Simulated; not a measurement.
The calculation used an electronic-structure code, DFT PBE, scalar-relativistic, plane waves, PAW. Settings: cutoff 420 eV, Γ-centred meshes spaced at most about 0.3 Å⁻¹, and about 0.25 Å⁻¹ or finer for metals (2π included), Gaussian smearing. Spin is collinear in cells that carry moments; the others ran without spin or lost their moments.

All energies are static (0 K, no zero-point motion).

Problem. Which of these relaxed structures of CaSc2 is the lowest in energy?
A.
(parallel moments up to 0.4 μB)
Space group P6/mmm (No. 191). a = 5.526 Å, b = 5.526 Å, c = 3.334 Å, α = 90.00°, β = 90.00°, γ = 120.00°
```
atom  site  symmetry       x       y       z
  Ca    1a     6/mmm  0.0000  0.0000  0.0000
  Sc    2d      -6m2  0.3333  0.6667  0.5000
```

B.
(no moments)
Space group Fd-3m:1 (No. 227). a = 9.035 Å, b = 9.035 Å, c = 9.035 Å, α = 90.00°, β = 90.00°, γ = 90.00°
```tsv
atom	site	symmetry	x	y	z
Ca	8b	-43m	0.0000	0.0000	0.5000
Sc	16c	.-3m	0.1250	0.1250	0.1250
```

C.
(no moments)
Space group Fm-3m (No. 225). a = 7.457 Å, b = 7.457 Å, c = 7.457 Å, α = 90.00°, β = 90.00°, γ = 90.00°
```json
{"atom": "Ca", "site": "4a", "symmetry": "m-3m", "x": "0.0000", "y": "0.0000", "z": "0.0000"}
{"atom": "Sc", "site": "8c", "symmetry": "-43m", "x": "0.2500", "y": "0.7500", "z": "0.7500"}
```

D.
(no moments)
Space group P4_2/mnm (No. 136). a = 8.189 Å, b = 8.189 Å, c = 3.175 Å, α = 90.00°, β = 90.00°, γ = 90.00°
```tsv
atom	site	symmetry	x	y	z
Ca	2a	m.mm	0.0000	0.0000	0.0000
Sc	4f	m.2m	0.2536	0.2536	0.0000
```

Solution. B. The next of these, A, lies 60 meV/atom higher. Forms: B cubic Laves (C15) type, Fd-3m; A P6/mmm; C fluorite type, Fm-3m; D P4_2/mnm. Counting all near atoms (those within 1.25 times the shortest distance at each site; a plus sign parts nearer from farther groups): B has Ca 16, Sc 6+6; A has Ca 14, Sc 11; C has Ca 8, Sc 4+6; D has Ca 8, Sc 5. All come from invented guesses. The lowest form computed isn't among them: it has space group R-3m (No. 166), 29.0 Å³/atom and lies 60 meV/atom below the best shown. Even the lowest of the cells shown lies +0.22 eV/atom against the elements.

Another magnetic order may lie lower. Cells relaxed within their symmetry can be saddle points. Some types were kept out of the candidates beforehand, so the set may lack a known form.
